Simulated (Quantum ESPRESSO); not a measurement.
Slab: MoS2, a slab with vacuum.

```
Mo S
1.0
     3.16000    0.00000    0.00000
    -1.58000    2.73664    0.00000
     0.00000    0.00000   20.00000
Mo S
1 2
Cartesian
  0.0000 1.8244 10.0000
  1.5800 0.9122 11.5650
  1.5800 0.9122 8.4350
```

| Item | Value |
| --- | --- |
| Program | Quantum ESPRESSO 7.5 |
| Task | phonons |
| Functional | PBE |
| Potentials or basis | SSSP 1.3 efficiency PBE |
| Cutoff | 816 eV |
| Density cutoff | 5987 eV |
| k mesh | 12 × 12 × 1 |
| Occupations | gaussian, width 0.068 eV |
| Spin | no spin polarisation |
| Mixing beta | 0.5 |
| Most SCF iterations | 120 |
| SCF threshold | 6e-10 Ry |

The atoms were relaxed first, and the response was taken there.

The first run showed a gap, so the response started from a second, tighter run with fixed occupations.

Q: Which infrared line is the strongest?

A: The E' mode at 377 cm⁻¹, with 1.3 (D/Å)²/amu summed over its components.

Optical modes at Γ, degenerate ones joined, polar ones without the macroscopic field:
| cm⁻¹ | components | symmetry | active in | IR intensity, summed ((D/Å)²/amu) |
| --- | --- | --- | --- | --- |
| 279 | 2 | E'' | Raman | 0.00 |
| 377 | 2 | E' | IR and Raman | 1.29 |
| 398 | 1 | A'1 | Raman | 0.00 |
| 462 | 1 | A''2 | IR | 0.01 |

Born effective charge tensors (e):
atom 1, Mo
```
-1.04  0.00  0.00
 0.00 -1.04  0.00
 0.00  0.00 -0.09
```
atom 2, S
```
0.52 0.00 0.00
0.00 0.52 0.00
0.00 0.00 0.05
```
atom 3, S
```
0.52 0.00 0.00
0.00 0.52 0.00
0.00 0.00 0.05
```

Caveat: the mesh is thin for the dielectric tensor, Born charges and intensities, which usually come out too large; on a mesh that holds Γ this program's dielectric tensor can be off by some percent beyond the error of the mesh.

The PBE phonon run behind this took 20 min of wall time on 4 MPI ranks of AMD EPYC 7R43 (Zen 3). The host was shared, so the time is rough.
